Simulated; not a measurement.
Sr₂ZrO₄ in the borrowed Cu2HgI4 type (No. 121): a relaxation of cell and atoms in a plane-wave code (PBEsol). It starts from a guessed cell.

```yaml
crystal:
  lattice:
    - [-2.38413451, 2.38413451, 4.92464662]
    - [2.38413451, -2.38413451, 4.92464662]
    - [2.38413451, 2.38413451, -4.92464662]
  atoms:
    - { symbol: Sr, position: [0.25, 0.75, 0.5] }
    - { symbol: Sr, position: [0.75, 0.25, 0.5] }
    - { symbol: Zr, position: [0.5, 0.5, 0.0] }
    - { symbol: O, position: [0.63496658, 0.63496658, 0.53660597] }
    - { symbol: O, position: [0.90163939, 0.36503342, 0.0] }
    - { symbol: O, position: [0.09836061, 0.09836061, 0.46339403] }
    - { symbol: O, position: [0.36503342, 0.90163939, 0.0] }
kpoints:
  mp_grid: { grid: [6, 6, 6] }
hamiltonian:
  xc: pbesol
scf:
  occupations: { method: fermi_dirac, width: 0.03 }
relax:
  f_tol: 0.01
  cell: {}
  max_steps: 120
```

The trajectory has 20 recorded frames, each with fractional positions and then forces in eV/Å along x, y and z. Some frames, the last among them, repeat a geometry solved again on a basis re-selected at its cell; pressure is positive in compression.

Step 1: energy 0.0 meV/atom from step 1, largest force component 6.595 eV/Å, pressure +24.17 GPa; a = 5.968 Å, b = 5.968 Å, c = 5.968 Å, α = 132.91°, β = 132.91°, γ = 68.80°
```
Sr 0.2500 0.7500 0.5000     0.000   0.000   0.000
Sr 0.7500 0.2500 0.5000     0.000   0.000   0.000
Zr 0.5000 0.5000 0.0000     0.000   0.000   0.000
O  0.6350 0.6350 0.5366    -2.351  -2.351   6.595
O  0.9016 0.3650 0.0000     2.351  -2.351  -6.595
O  0.0984 0.0984 0.4634     2.351   2.351   6.595
O  0.3650 0.9016 0.0000    -2.351   2.351  -6.595
```

Step 2: energy -745.9 meV/atom from step 1, largest force component 3.079 eV/Å, pressure +11.78 GPa; a = 6.073 Å, b = 6.073 Å, c = 6.073 Å, α = 132.85°, β = 132.85°, γ = 68.88°
```
Sr 0.2500 0.7500 0.5000     0.000   0.000   0.000
Sr 0.7500 0.2500 0.5000     0.000   0.000   0.000
Zr 0.5000 0.5000 0.0000     0.000   0.000   0.000
O  0.6336 0.6336 0.5022    -1.980  -1.980   3.079
O  0.8685 0.3664 0.0000     1.980  -1.980  -3.079
O  0.1315 0.1315 0.4978     1.980   1.980   3.079
O  0.3664 0.8685 0.0000    -1.980   1.980  -3.079
```

Step 3: energy -1044.7 meV/atom from step 1, largest force component 0.286 eV/Å, pressure +12.79 GPa; a = 6.205 Å, b = 6.205 Å, c = 6.205 Å, α = 133.22°, β = 133.22°, γ = 68.30°
```
Sr 0.2500 0.7500 0.5000     0.000   0.000   0.000
Sr 0.7500 0.2500 0.5000     0.000   0.000   0.000
Zr 0.5000 0.5000 0.0000     0.000   0.000   0.000
O  0.6157 0.6157 0.4498     0.096   0.096  -0.286
O  0.8340 0.3843 0.0000    -0.096   0.096   0.286
O  0.1660 0.1660 0.5502    -0.096  -0.096  -0.286
O  0.3843 0.8340 0.0000     0.096  -0.096   0.286
```

Step 4: energy -1153.9 meV/atom from step 1, largest force component 0.251 eV/Å, pressure +2.52 GPa; a = 6.387 Å, b = 6.387 Å, c = 6.387 Å, α = 132.37°, β = 132.37°, γ = 69.65°
```
Sr 0.2500 0.7500 0.5000     0.000   0.000   0.000
Sr 0.7500 0.2500 0.5000     0.000   0.000   0.000
Zr 0.5000 0.5000 0.0000     0.000   0.000   0.000
O  0.5970 0.5970 0.4246    -0.251  -0.251   0.097
O  0.8276 0.4030 0.0000     0.251  -0.251  -0.097
O  0.1724 0.1724 0.5754     0.251   0.251   0.097
O  0.4030 0.8276 0.0000    -0.251   0.251  -0.097
```

Step 5: energy -1177.1 meV/atom from step 1, largest force component 0.421 eV/Å, pressure +0.37 GPa; a = 6.384 Å, b = 6.384 Å, c = 6.384 Å, α = 130.05°, β = 130.05°, γ = 73.33°
```
Sr 0.2500 0.7500 0.5000     0.000   0.000   0.000
Sr 0.7500 0.2500 0.5000     0.000   0.000   0.000
Zr 0.5000 0.5000 0.0000     0.000   0.000   0.000
O  0.5784 0.5784 0.3950     0.361   0.361  -0.421
O  0.8165 0.4216 0.0000    -0.361   0.361   0.421
O  0.1835 0.1835 0.6050    -0.361  -0.361  -0.421
O  0.4216 0.8165 0.0000     0.361  -0.361   0.421
```

Step 6: energy -1183.9 meV/atom from step 1, largest force component 0.039 eV/Å, pressure +0.19 GPa; a = 6.273 Å, b = 6.273 Å, c = 6.273 Å, α = 128.48°, β = 128.48°, γ = 75.85°
```
Sr 0.2500 0.7500 0.5000     0.000   0.000   0.000
Sr 0.7500 0.2500 0.5000     0.000   0.000   0.000
Zr 0.5000 0.5000 0.0000     0.000   0.000   0.000
O  0.5791 0.5791 0.3999     0.025   0.025   0.039
O  0.8209 0.4209 0.0000    -0.025   0.025  -0.039
O  0.1791 0.1791 0.6001    -0.025  -0.025   0.039
O  0.4209 0.8209 0.0000     0.025  -0.025  -0.039
```

Step 7: energy -1184.3 meV/atom from step 1, largest force component 0.004 eV/Å, pressure +0.16 GPa; a = 6.288 Å, b = 6.288 Å, c = 6.288 Å, α = 128.82°, β = 128.82°, γ = 75.30°
```
Sr 0.2500 0.7500 0.5000     0.000   0.000   0.000
Sr 0.7500 0.2500 0.5000     0.000   0.000   0.000
Zr 0.5000 0.5000 0.0000     0.000   0.000   0.000
O  0.5812 0.5812 0.4023     0.002   0.002  -0.004
O  0.8211 0.4188 0.0000    -0.002   0.002   0.004
O  0.1789 0.1789 0.5977    -0.002  -0.002  -0.004
O  0.4188 0.8211 0.0000     0.002  -0.002   0.004
```

Step 8: energy -1184.2 meV/atom from step 1, largest force component 0.001 eV/Å, pressure +0.02 GPa; a = 6.291 Å, b = 6.291 Å, c = 6.291 Å, α = 128.81°, β = 128.81°, γ = 75.31°
```
Sr 0.2500 0.7500 0.5000     0.000   0.000   0.000
Sr 0.7500 0.2500 0.5000     0.000   0.000   0.000
Zr 0.5000 0.5000 0.0000     0.000   0.000   0.000
O  0.5809 0.5809 0.4019     0.001   0.001   0.000
O  0.8210 0.4191 0.0000    -0.001   0.001   0.000
O  0.1790 0.1790 0.5981    -0.001  -0.001   0.000
O  0.4191 0.8210 0.0000     0.001  -0.001   0.000
```

Step 9: energy -1251.9 meV/atom from step 1, largest force component 0.005 eV/Å, pressure +3.66 GPa; a = 6.291 Å, b = 6.291 Å, c = 6.291 Å, α = 128.81°, β = 128.81°, γ = 75.31°
```
Sr 0.2500 0.7500 0.5000     0.000   0.000   0.000
Sr 0.7500 0.2500 0.5000     0.000   0.000   0.000
Zr 0.5000 0.5000 0.0000     0.000   0.000   0.000
O  0.5809 0.5809 0.4019     0.005   0.005   0.003
O  0.8210 0.4191 0.0000    -0.005   0.005  -0.003
O  0.1790 0.1790 0.5981    -0.005  -0.005   0.003
O  0.4191 0.8210 0.0000     0.005  -0.005  -0.003
```

Step 10: energy -1276.4 meV/atom from step 1, largest force component 0.023 eV/Å, pressure +1.51 GPa; a = 6.260 Å, b = 6.260 Å, c = 6.260 Å, α = 126.58°, β = 126.58°, γ = 78.94°
```
Sr 0.2500 0.7500 0.5000     0.000   0.000   0.000
Sr 0.7500 0.2500 0.5000     0.000   0.000   0.000
Zr 0.5000 0.5000 0.0000     0.000   0.000   0.000
O  0.5721 0.5721 0.3907     0.018   0.018   0.023
O  0.8185 0.4279 0.0000    -0.018   0.018  -0.023
O  0.1815 0.1815 0.6093    -0.018  -0.018   0.023
O  0.4279 0.8185 0.0000     0.018  -0.018  -0.023
```

Step 11: energy -1282.4 meV/atom from step 1, largest force component 0.068 eV/Å, pressure -0.29 GPa; a = 6.181 Å, b = 6.181 Å, c = 6.181 Å, α = 123.68°, β = 123.68°, γ = 83.73°
```
Sr 0.2500 0.7500 0.5000     0.000   0.000   0.000
Sr 0.7500 0.2500 0.5000     0.000   0.000   0.000
Zr 0.5000 0.5000 0.0000     0.000   0.000   0.000
O  0.5665 0.5665 0.3837     0.063   0.063  -0.068
O  0.8172 0.4335 0.0000    -0.063   0.063   0.068
O  0.1828 0.1828 0.6163    -0.063  -0.063  -0.068
O  0.4335 0.8172 0.0000     0.063  -0.063   0.068
```

Step 12: energy -1283.4 meV/atom from step 1, largest force component 0.012 eV/Å, pressure -0.10 GPa; a = 6.180 Å, b = 6.180 Å, c = 6.180 Å, α = 124.00°, β = 124.00°, γ = 83.20°
```
Sr 0.2500 0.7500 0.5000     0.000   0.000   0.000
Sr 0.7500 0.2500 0.5000     0.000   0.000   0.000
Zr 0.5000 0.5000 0.0000     0.000   0.000   0.000
O  0.5686 0.5686 0.3867    -0.012  -0.012  -0.008
O  0.8181 0.4314 0.0000     0.012  -0.012   0.008
O  0.1819 0.1819 0.6133     0.012   0.012  -0.008
O  0.4314 0.8181 0.0000    -0.012   0.012   0.008
```

Step 13: energy -1283.5 meV/atom from step 1, largest force component 0.004 eV/Å, pressure +0.02 GPa; a = 6.170 Å, b = 6.170 Å, c = 6.170 Å, α = 123.84°, β = 123.84°, γ = 83.47°
```
Sr 0.2500 0.7500 0.5000     0.000   0.000   0.000
Sr 0.7500 0.2500 0.5000     0.000   0.000   0.000
Zr 0.5000 0.5000 0.0000     0.000   0.000   0.000
O  0.5679 0.5679 0.3861     0.004   0.004   0.001
O  0.8182 0.4321 0.0000    -0.004   0.004  -0.001
O  0.1818 0.1818 0.6139    -0.004  -0.004   0.001
O  0.4321 0.8182 0.0000     0.004  -0.004  -0.001
```

Step 14: energy -1293.0 meV/atom from step 1, largest force component 0.004 eV/Å, pressure +0.40 GPa; a = 6.170 Å, b = 6.170 Å, c = 6.170 Å, α = 123.84°, β = 123.84°, γ = 83.47°
```
Sr 0.2500 0.7500 0.5000     0.000   0.000   0.000
Sr 0.7500 0.2500 0.5000     0.000   0.000   0.000
Zr 0.5000 0.5000 0.0000     0.000   0.000   0.000
O  0.5679 0.5679 0.3861     0.004   0.004   0.003
O  0.8182 0.4321 0.0000    -0.004   0.004  -0.003
O  0.1818 0.1818 0.6139    -0.004  -0.004   0.003
O  0.4321 0.8182 0.0000     0.004  -0.004  -0.003
```

Step 15: energy -1295.0 meV/atom from step 1, largest force component 0.003 eV/Å, pressure +0.11 GPa; a = 6.109 Å, b = 6.109 Å, c = 6.109 Å, α = 122.38°, β = 122.38°, γ = 85.92°
```
Sr 0.2500 0.7500 0.5000     0.000   0.000   0.000
Sr 0.7500 0.2500 0.5000     0.000   0.000   0.000
Zr 0.5000 0.5000 0.0000     0.000   0.000   0.000
O  0.5666 0.5666 0.3853    -0.002  -0.002  -0.003
O  0.8187 0.4334 0.0000     0.002  -0.002   0.003
O  0.1813 0.1813 0.6147     0.002   0.002  -0.003
O  0.4334 0.8187 0.0000    -0.002   0.002   0.003
```

Step 16: energy -1295.0 meV/atom from step 1, largest force component 0.002 eV/Å, pressure 0.00 GPa; a = 6.109 Å, b = 6.109 Å, c = 6.109 Å, α = 122.26°, β = 122.26°, γ = 86.12°
```
Sr 0.2500 0.7500 0.5000     0.000   0.000   0.000
Sr 0.7500 0.2500 0.5000     0.000   0.000   0.000
Zr 0.5000 0.5000 0.0000     0.000   0.000   0.000
O  0.5659 0.5659 0.3846     0.001   0.001   0.002
O  0.8187 0.4341 0.0000    -0.001   0.001  -0.002
O  0.1813 0.1813 0.6154    -0.001  -0.001   0.002
O  0.4341 0.8187 0.0000     0.001  -0.001  -0.002
```

Step 17: energy -1295.4 meV/atom from step 1, largest force component 0.002 eV/Å, pressure +0.03 GPa; a = 6.109 Å, b = 6.109 Å, c = 6.109 Å, α = 122.26°, β = 122.26°, γ = 86.12°
```
Sr 0.2500 0.7500 0.5000     0.000   0.000   0.000
Sr 0.7500 0.2500 0.5000     0.000   0.000   0.000
Zr 0.5000 0.5000 0.0000     0.000   0.000   0.000
O  0.5659 0.5659 0.3846     0.001   0.001   0.002
O  0.8187 0.4341 0.0000    -0.001   0.001  -0.002
O  0.1813 0.1813 0.6154    -0.001  -0.001   0.002
O  0.4341 0.8187 0.0000     0.001  -0.001  -0.002
```

Step 18: energy -1295.5 meV/atom from step 1, largest force component 0.000 eV/Å, pressure -0.01 GPa; a = 6.099 Å, b = 6.099 Å, c = 6.099 Å, α = 122.03°, β = 122.03°, γ = 86.52°
```
Sr 0.2500 0.7500 0.5000     0.000   0.000   0.000
Sr 0.7500 0.2500 0.5000     0.000   0.000   0.000
Zr 0.5000 0.5000 0.0000     0.000   0.000   0.000
O  0.5658 0.5658 0.3846     0.000   0.000   0.000
O  0.8188 0.4342 0.0000     0.000   0.000   0.000
O  0.1812 0.1812 0.6154     0.000   0.000   0.000
O  0.4342 0.8188 0.0000     0.000   0.000   0.000
```

Step 19: energy -1295.6 meV/atom from step 1, largest force component 0.000 eV/Å, pressure 0.00 GPa; a = 6.094 Å, b = 6.094 Å, c = 6.094 Å, α = 121.93°, β = 121.93°, γ = 86.69°
```
Sr 0.2500 0.7500 0.5000     0.000   0.000   0.000
Sr 0.7500 0.2500 0.5000     0.000   0.000   0.000
Zr 0.5000 0.5000 0.0000     0.000   0.000   0.000
O  0.5657 0.5657 0.3846     0.000   0.000   0.000
O  0.8189 0.4343 0.0000     0.000   0.000   0.000
O  0.1811 0.1811 0.6154     0.000   0.000   0.000
O  0.4343 0.8189 0.0000     0.000   0.000   0.000
```

Step 20: energy -1295.5 meV/atom from step 1, largest force component 0.000 eV/Å, pressure 0.00 GPa; a = 6.094 Å, b = 6.094 Å, c = 6.094 Å, α = 121.93°, β = 121.93°, γ = 86.69°
```
Sr 0.2500 0.7500 0.5000     0.000   0.000   0.000
Sr 0.7500 0.2500 0.5000     0.000   0.000   0.000
Zr 0.5000 0.5000 0.0000     0.000   0.000   0.000
O  0.5657 0.5657 0.3846     0.000   0.000   0.000
O  0.8189 0.4343 0.0000     0.000   0.000   0.000
O  0.1811 0.1811 0.6154     0.000   0.000   0.000
O  0.4343 0.8189 0.0000     0.000   0.000   0.000
```

In 16 steps the volume changed by +38.5 %; between the first SCF and the last, each on a basis chosen for its cell, the energy fell by 1296 meV an atom. Final cell: space group I-42m (No. 121), tetragonal; conventional cell a = 5.915 Å, c = 8.863 Å, 22.15 Å³ an atom. Sr has 4 O at 2.41 Å; Zr has 4 O at 1.96 Å; O has 1 Zr at 1.96 Å and 2 Sr at 2.41 Å.

Command: `dft run input.yaml --threads 4 --pin off --max-ram 4608MiB --backend cpu --events-out ev --progress --plain --runs-dir out`.

**Question.** What wall time did it need on 4 threads of Arm Neoverse V1, with other jobs on the host, load about 0.5 per core, and what peak of host memory did it reach?

**Answer.** About 62 s, with a peak of 0.53 GiB.

The cell comes from a prototype generator: it can be a known phase or a hypothetical one. Spin polarisation is off.
